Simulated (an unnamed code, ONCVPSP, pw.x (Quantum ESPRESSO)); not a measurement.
## What a changed setting does to a pw.x run (sc Ta)

Potential: optimised norm-conserving Vanderbilt (ONCV), ONCVPSP 4.0.1.1 (patched build), PBE; core [Kr] 4d10 4f14, reference 5s2 5p6 5d3 6s1 6p1; waves: 5s+6s: rc 1.90 bohr, ncon 4, nbas 7, qcut 8.4 1/bohr, 3 projectors, debl 2.1 Ha; 5p+6p: rc 2.40 bohr, ncon 3, nbas 6, qcut 5.1 1/bohr, 2 projectors; 5d: rc 2.70 bohr, ncon 3, nbas 7, qcut 4.7 1/bohr, 1 projector; local part: polynomial inside 1.25 bohr (lpopt 5, dvloc0 4 Ha); core correction: Teter function, fcfact 5.75, rcfact 1.7.

The reference run (k-mesh 12³, cutoffs 60/240 Ry, Fermi–Dirac 0.01 Ry, mixing_beta 0.4, conv_thr 1e-9, no spin) gives 2.00 GPa at 20.376 Å³/atom, where all-electron LAPW gives 1.79 GPa. This run, with its own iteration cap, changes input_dft to sla+noc, a wrong or extreme entry chosen on purpose.

```
&control
  calculation='scf', prefix='x', pseudo_dir='./', outdir='./tmp', tstress=.true., disk_io='none'
/
&system
  ibrav=0, nat=1, ntyp=1, ecutwfc=60, ecutrho=240, nbnd=14,
  occupations='smearing', smearing='fd', degauss=0.01, input_dft='sla+noc'
/
&electrons
  conv_thr=1e-09, mixing_beta=0.4, electron_maxstep=70
/
ATOMIC_SPECIES
Ta 1.0 Ta.UPF
CELL_PARAMETERS angstrom
  2.73132247 0.00000000 0.00000000
  0.00000000 2.73132247 0.00000000
  0.00000000 0.00000000 2.73132247
ATOMIC_POSITIONS crystal
Ta 0.0000 0.0000 0.0000
K_POINTS automatic
12 12 12 0 0 0
```

```bash
pw.x < Ta.scf.in > Ta.scf.out
```

Problem. How does the run end?

Solution. It converges in 7 iterations; the free energy moves by +60.60 eV/atom and the pressure by -3.26 GPa. The functional is no longer that of the file, so the result is not meaningful.

```
Exchange-correlation= SLA+NOC
     Message from routine setup:
     using ibrav=0 with symmetry is DISCOURAGED, use correct ibrav instead
     lattice parameter (alat)  =       5.1615  a.u.
     unit-cell volume          =     137.5041 (a.u.)^3
     number of electrons       =        13.00
     number of Kohn-Sham states=           14
     kinetic-energy cutoff     =      60.0000  Ry
     charge density cutoff     =     240.0000  Ry
     scf convergence threshold =      1.0E-09
     Exchange-correlation= SLA+NOC
     number of k points=    84  Fermi-Dirac smearing, width (Ry)=  0.0100
     iteration #  1     ecut=    60.00 Ry     beta= 0.40
     total energy              =    -141.00829087 Ry
     estimated scf accuracy    <       0.05021448 Ry
     iteration #  2     ecut=    60.00 Ry     beta= 0.40
     total energy              =    -141.00773844 Ry
     estimated scf accuracy    <       0.00820714 Ry
     iteration #  3     ecut=    60.00 Ry     beta= 0.40
     total energy              =    -141.00860862 Ry
     estimated scf accuracy    <       0.00051923 Ry
     iteration #  4     ecut=    60.00 Ry     beta= 0.40
     total energy              =    -141.00863357 Ry
     estimated scf accuracy    <       0.00000365 Ry
     iteration #  5     ecut=    60.00 Ry     beta= 0.40
     total energy              =    -141.00863421 Ry
     estimated scf accuracy    <       0.00000056 Ry
     iteration #  6     ecut=    60.00 Ry     beta= 0.40
     total energy              =    -141.00863430 Ry
     estimated scf accuracy    <       0.00000004 Ry
     iteration #  7     ecut=    60.00 Ry     beta= 0.40
     the Fermi energy is    17.4097 ev
!    total energy              =    -141.00863431 Ry
     estimated scf accuracy    <          8.7E-10 Ry
     smearing contrib. (-TS)   =      -0.00376070 Ry
     The total energy is F=E-TS. E is the sum of the following terms:
     one-electron contribution =     -21.66009963 Ry
     hartree contribution      =      17.00212765 Ry
     xc contribution           =     -43.44604205 Ry
     ewald contribution        =     -92.90085957 Ry
     convergence has been achieved in   7 iterations
          total   stress  (Ry/bohr**3)                   (kbar)     P=      -12.52
     Message from routine punch:
     Nothing written, as per user request (disk_io='none')
```

The run took about 15 s on one core of a shared host (Neoverse-N1, 64 threads, 124 GiB, load 56).

Quantum ESPRESSO was version 7.5.
